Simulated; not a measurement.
Y started on a B site next to a N vacancy in zincblende BN, 63 atoms, charge −1

All numbers come from an electronic-structure code (PAW, plane waves, no spin–orbit coupling) at the single k point (¼, ¼, ¼) without its symmetry partners. The atoms were relaxed with PBEsol in a fixed cell; other functionals are single points on those atoms unless said otherwise. The valence top and gap of the host come from its small cell on a dense mesh, with the band extrema sought between the mesh points, lined up by the mean potential, PBEsol gap 4.30 eV, HSE06 gap 5.80 eV, r²SCAN gap 5.01 eV. The charge correction uses an assumed dielectric constant of 7.1.

Cell: a = 7.212 Å, b = 7.212 Å, c = 7.212 Å, α = 90.00°, β = 90.00°, γ = 90.00°.

Nearest atoms after relaxation, from the placed atom (for vacancies from the middle of the vacant sites): N at 2.03 Å, N at 2.03 Å, B at 2.13 Å, N at 2.21 Å, B at 2.34 Å, B at 2.34 Å, B at 2.41 Å, B at 2.41 Å.

Chemical potentials μ are those of reference phases of the elements at zero temperature by the same functional (the usual solids, diamond for C, grey Sn, and the molecules H2, N2, O2, F2, Cl2, Br2 and S8).

```csv
functional,E(defect) − E(host) − Σ nμ + q·E_VBM (eV),monopole (eV),alignment (eV),formation energy at E_F = VBM (eV),moment (μB),"wall time, shared host"
PBEsol,16.06,0.40,-0.26,16.20,0 (no spin),35 s on 7 threads of Neoverse-V2 (relaxation)
HSE06,17.45,0.40,-0.27,17.58,0 (no spin),56 s on 7 threads of Neoverse-V2
r²SCAN,16.93,0.40,-0.26,17.07,0 (no spin),13 s on 7 threads of Neoverse-V2
```

How does the monopole term follow by hand for this cubic cell?

q²·α·e²/(4πε₀)/(2εL) with the Madelung constant α = 2.837 and e²/4πε₀ = 14.40 eV·Å: 1 × 2.837 × 14.40 / (2 × 7.1 × 7.212) = 0.40 eV.

HSE06 one-electron levels near the gap (the ten most localised at most), from the host's valence top, not corrected for the charge's images:

| level (eV) | spin | filling | atoms sharing it | element of the atom with most weight |
| --- | --- | --- | --- | --- |
| 0.14 | both | 2.00 | 11.5 | N |
| 0.30 | both | 2.00 | 11.1 | N |
| 1.46 | both | 2.00 | 9.7 | B |
| 3.97 | both | 2.00 | 5.9 | B |

r²SCAN one-electron levels near the gap (the ten most localised at most), from the host's valence top, not corrected for the charge's images:

| level (eV) | spin | filling | atoms sharing it | element of the atom with most weight |
| --- | --- | --- | --- | --- |
| 0.19 | both | 2.00 | 10.7 | N |
| 0.35 | both | 2.00 | 10.7 | N |
| 1.41 | both | 2.00 | 10.1 | B |
| 3.82 | both | 2.00 | 5.9 | B |
| 5.19 | both | 0.00 | 7.8 | B |

All elements are taken at their own reference at once; growth conditions shift these energies, within the limits that competing phases set.

One k point and a cell of this size can leave errors of several tenths of an eV in such numbers.
